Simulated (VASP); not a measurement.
Runs of VASP 6.6.1 on PbS2. The cell holds a slab with vacuum, 3 atoms: a = 3.726 Å, b = 3.726 Å, c = 32.000 Å, α = 90.00°, β = 90.00°, γ = 120.00°. The cell was built by a generator and needn't be a form met in nature.

```csv
cell,k mesh,smearing,gap on the mesh (eV),largest force (eV/Å)
"P-6m2, 128.25 Å³/atom",12 × 12 × 1,gaussian 0.01 eV,0.13,0.01
"P-6m2, 128.23 Å³/atom",9 × 9 × 1,gaussian 0.1 eV,(a),-
"P-6m2, 97.11 Å³/atom",9 × 9 × 1,gaussian 0.1 eV,(b),4.94
"P-6m2, 128.23 Å³/atom",12 × 12 × 1,gaussian 0.01 eV,0.13,0.02
```

Alike in all rows: task single point; level PBE+D3(BJ); potentials or basis VASP PAW PBE potentials, release 64 (Pb_d, S); no spin polarisation; cutoff (eV) 520.

Estimate the missing entries.

(a) 0.19; (b) 0.36.

Caveats: spin-orbit coupling is left out, which as a rule narrows the gap of such compounds by several tenths of an eV.

A k mesh can miss the band edges, and the runs leave out spin-orbit coupling on Pb.

Run times: 4 timed runs behind this (PBE+D3(BJ) single point; inputs of 3 atoms) needed 1.7 to 5.1 min of wall time each, on one MPI rank of AMD EPYC 7R13 (Zen 3). Launch command: `mpirun -np 1 vasp_std > vasp.out`. The hosts were shared, so the times are rough.
